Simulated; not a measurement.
# Quasiparticle gap of SiGe (zincblende [001] superlattice) (Pmma)

How far does one-shot GW move the HSE06 gap of SiGe (zincblende [001] superlattice) (Pmma)?

Calculated with the unnamed code; HSE06, then G0W0 on it, plane waves, PAW.

The structure was built from a prototype and need not be the compound's stable phase.

### Step 1. The structure

Symmetry: Pmma, No. 51, orthorhombic system. The conventional cell has a = 3.898 Å, b = 3.896 Å, c = 10.979 Å, α = 90.00°, β = 90.00°, γ = 90.00°. Nearest to Si lie 2 Si at 2.35 Å and 2 Ge at 2.38 Å. Nearest to Si lie 4 Si at 2.35 to 2.36 Å. Ge has 2 Si at 2.38 Å and 2 Ge at 2.41 Å nearest. Ge has 4 Ge at 2.41 Å nearest. It derives from Si. Farther neighbours are not listed.

The structure was relaxed with LDA. The runs that relaxed it are not among those shown.

The logs state that the PAW files were generated under PBE.

### Step 2. The starting point: HSE06

HSE06 mixes in a quarter of exact exchange at short range.

This step: DFT, HSE06, plane waves, PAW; PAW set soft_1.

Contents of input.yaml:

```yaml
crystal:
  lattice:
    - [3.8958213876, 0.0, 0.0]
    - [0.0, 3.8984347482, 0.0]
    - [0.0, 0.0, 10.9794762345]
  atoms:
    - { symbol: Si, position: [0.0, 0.0, 0.0613606058] }
    - { symbol: Si, position: [0.5, 0.0, 0.1817705247] }
    - { symbol: Si, position: [0.5, 0.5, 0.3026502397] }
    - { symbol: Si, position: [0.0, 0.5, 0.4230418674] }
    - { symbol: Ge, position: [0.0, 0.0, 0.5476485349] }
    - { symbol: Ge, position: [0.5, 0.0, 0.6775725866] }
    - { symbol: Ge, position: [0.5, 0.5, 0.8067994173] }
    - { symbol: Ge, position: [0.0, 0.5, 0.9367471932] }
kpoints:
  mp_grid: { grid: [4, 4, 2] }
  band_path:
    path:
      - [0.0, 0.0, 0.0]
      - [0.5, 0.0, 0.0]
      - [0.5, 0.5, 0.0]
      - [0.0, 0.5, 0.0]
      - [0.0, 0.0, 0.5]
      - [0.5, 0.0, 0.5]
      - [0.5, 0.5, 0.5]
      - [0.0, 0.5, 0.5]
    npoints: 1
hamiltonian:
  xc: hse06
  pseudopotentials: { kind: paw, paw: { folder: soft_1 } }
scf:
  occupations: { method: fixed }
  n_extra_bands: 6
output:
  eigenvalues: true
```

The run is started by

```
dft run input.yaml --threads 3 --pin off --max-ram 92160MiB --backend cuda --events-out ev --progress --plain --runs-dir out --devices 1 --max-vram 13GiB
```

Numbers of over 12 decimals in the logs are rounded to 6 here.

What it wrote:

```text
Warning: at least one further symmetry operation maps every atom of the structure, as the run holds it, onto an atom to within 2.57e-5 (fractional), and is not used: no operation is sought that the atoms, as the run holds them, miss by more than 2.00e-5, twice crystal.symmetry.tolerance (1.0e-5). The run uses 4 unitary operations. The run imposes no operation that its atoms and lattice do not hold. Figures that only  [...]
scf.n_extra_bands = 6 over 36 filled bands (N_el = 72.0): the run solves 42 bands
GPUs: using 1 of 1 available (devices: 1).
Engine: dft, x86_64-unknown-linux-gnu
Pseudopotentials: kind: paw
Pseudopotential: Si, paw, valence charge 4, recommended cutoff 420 eV (normal), soft_1/Si.paw
Pseudopotential: Ge, paw, valence charge 14, recommended cutoff 420 eV (normal), soft_1/Ge.paw
Functional definition: HSE06
  parameter a = 0.25
  parameter omega = 0.11/bohr
  exchange = pbe_x - a*pbe_x_sr(omega) + a*exact_x_sr(omega)
  correlation = pbe_c
davidson cushion auto → on  (no smearing: the cushion is to keep the highest requested band from converging to the state above it; pin scf.eigensolver.cushion to override)
device memory: the entry about to start is reckoned to put 2.2 GiB on a device that reports 42.4 GiB free (of which the cap on the GPU budget leaves the run 13.0 GiB)
GPU FFT provider: cuFFT
GPU libraries: cuBLAS 13.8.2, cuFFT 12.4.0, cuSOLVER 12.3.4
Crystal: 8 atoms, lattice volume = 166.752 Å³
Basis set: ecut = 420 eV, 3325 PW (Γ)
Bands: 42, of which v1, the nominal top of the filled ones, is band 36 counted from 1 (35 counted from 0)
Symmetry: 4 space group operations
Space group: Pmm2 (ITA 25), of the structure as read, at distance tolerance 5.5e-5 Å
k-points: 18 of 32
Non-local potential: Si, projectors of the file, l = 0: 2, l = 1: 2, l = 2: 1
Non-local potential: Ge, projectors of the file, l = 0: 2, l = 1: 2, l = 2: 3, l = 3: 1
PAW form: soft (Blöchl's): semilocal exchange-correlation on the pseudo side does not see the compensation charge
PAW frozen core: Si, regenerated for the run's functional, and the local potential with it (the file was generated under x = pbe(κ = 0.804, μ = 0.219515), c = pbe(β = 0.066725))
PAW frozen core: Ge, regenerated for the run's functional, and the local potential with it (the file was generated under x = pbe(κ = 0.804, μ = 0.219515), c = pbe(β = 0.066725))
PAW one-centre angular grid: Si, 110 points (default); XC on 64 Gauss nodes
PAW one-centre angular grid: Ge, 590 points (default); XC on 64 Gauss nodes
Initial density: superposition of atomic densities (chi_scale 0.1, normalization cell, long waves kept (reshape's long-wave potential 0.36 eV rms))
Initial wavefunctions: pseudopotential atomic-orbital guess
GPU buffer pool allocated for 54675 grid points (all kernels)
GPU transforms: local potential and band sums: pruned to the plane-wave sphere, on 27×27×75
Functional: x = pbe(κ = 0.804, μ = 0.219515), c = pbe(β = 0.066725), warm-up for x = pbe(κ = 0.804, μ = 0.219515) + 0.25 (exact − pbe) at short range (hse, ω = 0.207870 Å⁻¹), c = pbe(β = 0.066725); HSE06 as pw.x's `hse` composes it (authors' and Libxc's form: `xc: wpbeh`)
SCF iter   1: F=—  HF=-19723.226852 eV  |F-HF|=—  |Δ(HF+E_count)|=         —  Δρ=4.33e-2  dr2=4.78e0  ethr=1.00e-1  ⟨swp⟩=4.9  Hψ=2394  notcnv=0
preconditioner: auto → none  [insulator: Δε(μ)=0.015 eV  Ē_g=17.868 eV  n_scr=48 (ndim 8)  ℏωp=24.4 eV  f_vac=0.000]
SCF iter   2: F=—  HF=-19724.581393 eV  |F-HF|=—  |Δ(HF+E_count)|=    1.35e0  Δρ=2.82e-2  dr2=1.52e1  ethr=6.63e-3  ⟨swp⟩=5.9  Hψ=2146  notcnv=0  defer=11
SCF iter   3: F=—  HF=-19723.156328 eV  |F-HF|=—  |Δ(HF+E_count)|=    1.43e0  Δρ=1.94e-2  dr2=4.48e0  ethr=6.63e-3  ⟨swp⟩=5.3  Hψ=1980  notcnv=0  defer=6
iter 4 solved again at ethr=4.44e-4 eV; its pass at ethr=6.22e-3 eV (dr2=3.20e-1 eV) is discarded
SCF iter   4: F=—  HF=-19722.666041 eV  |F-HF|=—  |Δ(HF+E_count)|=   4.90e-1  Δρ=8.36e-3  dr2=3.16e-1  ethr=4.44e-4  ⟨swp⟩=3.8  Hψ=3461  notcnv=0  defer=2
SCF iter   5: F=—  HF=-19722.630736 eV  |F-HF|=—  |Δ(HF+E_count)|=   3.53e-2  Δρ=1.88e-3  dr2=2.49e-2  ethr=4.39e-4  ⟨swp⟩=3.7  Hψ=1740  notcnv=0  defer=2
SCF iter   6: F=—  HF=-19722.629002 eV  |F-HF|=—  |Δ(HF+E_count)|=   1.73e-3  Δρ=4.04e-4  dr2=7.86e-4  ethr=3.46e-5  ⟨swp⟩=4.6  Hψ=1877  notcnv=0  defer=8
SCF iter   7: F=—  HF=-19722.629145 eV  |F-HF|=—  |Δ(HF+E_count)|=   1.42e-4  Δρ=3.22e-4  dr2=1.12e-4  ethr=1.09e-6  ⟨swp⟩=4.1  Hψ=2779  notcnv=0
SCF iter   8: F=—  HF=-19722.629189 eV  |F-HF|=—  |Δ(HF+E_count)|=   4.43e-5  Δρ=1.36e-4  dr2=3.53e-4  ethr=1.56e-7  ⟨swp⟩=4.7  Hψ=2031  notcnv=0  recentre
SCF iter   9: F=—  HF=-19722.629148 eV  |F-HF|=—  |Δ(HF+E_count)|=   4.08e-5  Δρ=7.56e-5  dr2=6.63e-5  ethr=1.56e-7  ⟨swp⟩=5.0  Hψ=1952  notcnv=0  defer=7
[...]
SCF 1 stopped early in 10 iterations: F = -19722.629139 eV  dr2 = 6.90e-7
  greatest PAW one-centre occupation: 0.998 electrons in one spin orbital (limit 2), on the Ge atom at site 5 (counted from 0), in its partial waves of l = 2
device memory: the entry about to start is reckoned to put 2.9 GiB (of the 3.0 GiB reckoned in all, the device holds 0.1 GiB already) on a device that reports 40.4 GiB free (of which the cap on the GPU budget leaves the run 13.0 GiB)
GPU FFT provider: cuFFT
GPU libraries: cuBLAS 13.8.2, cuFFT 12.4.0, cuSOLVER 12.3.4
Initial density: handed on by an earlier stage of this run
Initial wavefunctions: those handed on with the density
GPU buffer pool allocated for 54675 grid points (all kernels)
GPU transforms: local potential and band sums: pruned to the plane-wave sphere, on 27×27×75
Functional: x = pbe(κ = 0.804, μ = 0.219515) + 0.25 (exact − pbe) at short range (hse, ω = 0.207870 Å⁻¹), c = pbe(β = 0.066725); HSE06 as pw.x's `hse` composes it (authors' and Libxc's form: `xc: wpbeh`)
Exchange kernel: α = 0.2500, screened, ω = 0.2079 Å⁻¹, Wigner–Seitz truncation, v(0) = 1036.9131 eV·Å³, q-mesh 4×4×2, nearest image of the exchange supercell L = 15.58 Å, pair-density grid 18×18×45, without the augmentation charges, whose exchange is taken in its separable form by FFT convolution over the k-point mesh (sized by the pseudopotential files, 27×27×75 at the most), smooth part of the exact exchange by density-matrix convolution in up to 3.67 GiB of GPU memory as planned if the GPU has room (build and FFT work areas not counted)
Frozen-core exchange: fock
[...]
preconditioner: auto → none  [insulator: Δε(μ)=0.848 eV  Ē_g=8.989 eV  n_scr=48 (ndim 8)  ℏωp=16.3 eV  f_vac=0.003]
[...]
SCF iter   4: F=—  HF=-19728.246534 eV  |F-HF|=—  |Δ(HF+E_count)|=   2.63e-2  Δρ=1.03e-3  dr2=2.79e-3  ethr=9.59e-9  ⟨swp⟩=7.4  Hψ=4228  notcnv=0
SCF iter   5: F=—  HF=-19728.247008 eV  |F-HF|=—  |Δ(HF+E_count)|=   4.74e-4  Δρ=4.95e-4  dr2=6.59e-3  ethr=9.59e-9  ⟨swp⟩=8.2  Hψ=3695  notcnv=0  defer=7
SCF iter   6: F=—  HF=-19728.245960 eV  |F-HF|=—  |Δ(HF+E_count)|=   1.05e-3  Δρ=1.66e-4  dr2=6.72e-4  ethr=9.59e-9  ⟨swp⟩=7.3  Hψ=3425  notcnv=0  defer=22
SCF iter   7: F=—  HF=-19728.245850 eV  |F-HF|=—  |Δ(HF+E_count)|=   1.10e-4  Δρ=3.98e-5  dr2=9.38e-5  ethr=9.59e-9  ⟨swp⟩=4.9  Hψ=2701  notcnv=0
SCF iter   8: F=-19728.246475 eV  HF=-19728.246495 eV  |F-HF|=2.00e-5  |Δ(HF+E_count)|=   6.45e-4  Δρ=1.26e-4  dr2=2.87e-5  ethr=9.59e-9  ⟨swp⟩=5.4  Hψ=3315  notcnv=0
SCF 2 stopped early in 8 iterations: F = -19728.246475 eV  dr2 = 2.87e-5
  greatest PAW one-centre occupation: 0.998 electrons in one spin orbital (limit 2), on the Ge atom at site 6 (counted from 0), in its partial waves of l = 2
hybrid outer 1: dexx = +3.108e-2 eV, tail = 1.96e-4 eV
GPU FFT provider: cuFFT
GPU libraries: cuBLAS 13.8.2, cuFFT 12.4.0, cuSOLVER 12.3.4
GPU buffer pool allocated for 54675 grid points (all kernels)
GPU transforms: local potential and band sums: pruned to the plane-wave sphere, on 27×27×75
Exchange kernel: α = 0.2500, screened, ω = 0.2079 Å⁻¹, Wigner–Seitz truncation, v(0) = 1036.9131 eV·Å³, q-mesh 4×4×2, nearest image of the exchange supercell L = 15.58 Å, pair-density grid 18×18×45, without the augmentation charges, whose exchange is taken in its separable form by FFT convolution over the k-point mesh (sized by the pseudopotential files, 27×27×75 at the most), smooth part of the exact exchange by density-matrix convolution in up to 3.67 GiB of GPU memory as planned if the GPU has room (build and FFT work areas not counted)
Frozen-core exchange: fock
SCF iter   1: F=—  HF=-19728.246976 eV  |F-HF|=—  |Δ(HF+E_count)|=         —  Δρ=8.22e-5  dr2=1.80e-5  ethr=1.36e-6  ⟨swp⟩=2.7  Hψ=1703  notcnv=0
preconditioner: auto → none  [insulator: Δε(μ)=0.872 eV  Ē_g=9.002 eV  n_scr=48 (ndim 8)  ℏωp=16.3 eV  f_vac=0.004]
iter 2 solved again at ethr=1.38e-9 eV; its pass at ethr=1.98e-8 eV (dr2=9.92e-7 eV) is discarded
SCF iter   2: F=—  HF=-19728.246975 eV  |F-HF|=—  |Δ(HF+E_count)|=   1.12e-6  Δρ=1.61e-5  dr2=1.36e-6  ethr=1.38e-9  ⟨swp⟩=2.4  Hψ=4080  notcnv=0
SCF iter   3: F=—  HF=-19728.246977 eV  |F-HF|=—  |Δ(HF+E_count)|=   1.98e-6  Δρ=6.77e-6  dr2=3.31e-7  ethr=1.38e-9  ⟨swp⟩=4.9  Hψ=2155  notcnv=0  defer=4
SCF iter   4: F=-19728.246977 eV  HF=-19728.246977 eV  |F-HF|=1.22e-8  |Δ(HF+E_count)|=   5.80e-8  Δρ=1.67e-6  dr2=2.76e-8  ethr=3.85e-10  ⟨swp⟩=3.3  Hψ=1792  notcnv=0
SCF 3 converged in 4 iterations: F = -19728.246977 eV  dr2 = 2.76e-8
hybrid outer 2: dexx = +2.615e-6 eV, tail = 1.14e-7 eV, Δε = 8.93e-3 eV (about 3.49e-4 eV left of the loop's levels)
the search or the solves at the SCF's close seem to have found levels that the self-consistency loop had missed (the run counts 2). By its estimate they hold under 1e-12 electrons; where the run keeps them, the occupations were computed again with them
device memory: the entry about to start is reckoned to put 0.8 GiB on a device that reports 40.4 GiB free (of which the cap on the GPU budget leaves the run 13.0 GiB)
NSCF: frozen V_eff on 8 k-points
hybrid SCF converged: 2 outer / 12 inner (+10 warm-up), last move |dexx| = 2.62e-6 eV, tail = 1.14e-7 eV
Stability not checked: this state was not tested for a lower state beside it, because the functional holds exact exchange (a hybrid, or Hartree-Fock), whose exchange loop this test does not read (fock_operator; see scf.lower_state_search)
Free energy (F): -19728.246977 eV
Frozen-core exchange: fock
Harris-Foulkes:  -19728.246977 eV  (|F-HF|=1.22e-8)
Internal energy: -19728.246977 eV  (E = F + TS)
E sigma→0 (E₀):  -19728.246977 eV
Fermi energy:    7.443656 eV
--- Per-component energies (eV) ---
  E_band       = -758.387636
  E_kinetic    = 534.200943
  E_local      = -13102.882208  (includes V_loc(G=0)·N_el)
  E_nonlocal   = 959.445204
  E_hartree    = 6326.066278
  E_xc         = -415.735336
  E_vxc        = -366.206081  (∫ρ·V_xc dr)
  E_exx        = -240.815551  (= α·E_x^exact, valence–valence)
  E_paw        = -9961.135693  (= ΣΔE_a)
  E_vpaw       = -953.459638  (= ΣTr[D̂ρ^β])
  E_aug_tail   = 0.000237  (compensation charges beyond the density's cutoff)
  E_ewald      = -3825.692915
  E_core_change = -1.697935  (= ΣΔE_core)
  E_smearing   = -0.000000  (= −TS)
  E_closure    = 0.000000  (closes the sum)
  Σ components = -19728.246977   (vs F -19728.246977, Δ=0.00e0)
--- Band table (eV; the first three rows and the last of 18) ---
  k-point 0: bands = [... 32 lower, 5.2726, 7.4046, 7.4123, 7.4437, 8.4082, 8.5132, 9.0619, 9.2556, ... 2 higher]
  k-point 1: bands = [... 32 lower, 6.2824, 6.3112, 6.6297, 6.7081, 8.3142, 8.4515, 9.5601, 9.6209, ... 2 higher]
  k-point 2: bands = [... 32 lower, 5.4330, 5.5886, 5.6221, 7.0837, 9.0240, 10.0277, 10.1917, 10.6435, ... 2 higher]
  k-point 17: bands = [... 32 lower, 3.6142, 3.6144, 3.6273, 3.6274, 9.7088, 9.7089, 9.8652, 9.8652, ... 2 higher]
```

It took 28 s on 1 × NVIDIA H100 80GB HBM3 (shared by 6 runs) with 3 threads of AMD EPYC 7R13 (Zen 3), shared host; peak memory 1.3 GiB.

The column dr2 measures how far the density is from self-consistency, as an energy; F and HF (Harris–Foulkes) agree once it is small.

This step gave:

* gap: 0.8706 eV
* valence top at: Γ
* conduction bottom at: Z
* least direct gap: 0.9645 eV
* exact-exchange fraction: 0.25

Over mesh and listed points the gap is 0.871 eV, from k = Γ to k = (0.000, 0.000, 0.500). The least direct gap found is 0.965 eV, at k = Γ. The program's warnings for this run: metallic iterate; near symmetry operation missed by atoms.

(Continued in part 2 of 2.)

[Paths, hosts, dates, memory and timing lines, banners, echoed tables and standing remarks are left out of the program output.]

[Logs are printed without paths, hosts, clocks, repeated set-up lines and the standing remarks that a program may print on its own settings, such as how far it seeks lower states.]

[Runs of the session that timed out or met a known fault of the program may be left out.]

[Cells called generated may have been cut or substituted from an entry of the Crystallography Open Database or the Materials Project.]

[Hosts, paths, dates, database ids (printed as entryN), source tags and the programs' standing remarks are cut or masked in the printed files.]

[Where an RPA ε∞ is given, it is that of the G0W0 mesh and is not shown converged in it. Names of k-points follow the symmetry that the program found, which can be lower than the space group named. Band edges on a path are those of the sampled points; other points can move an edge, and change direct to indirect where valleys lie close.]

[Hybrid gaps are those of their k-mesh and are not shown converged in it.]
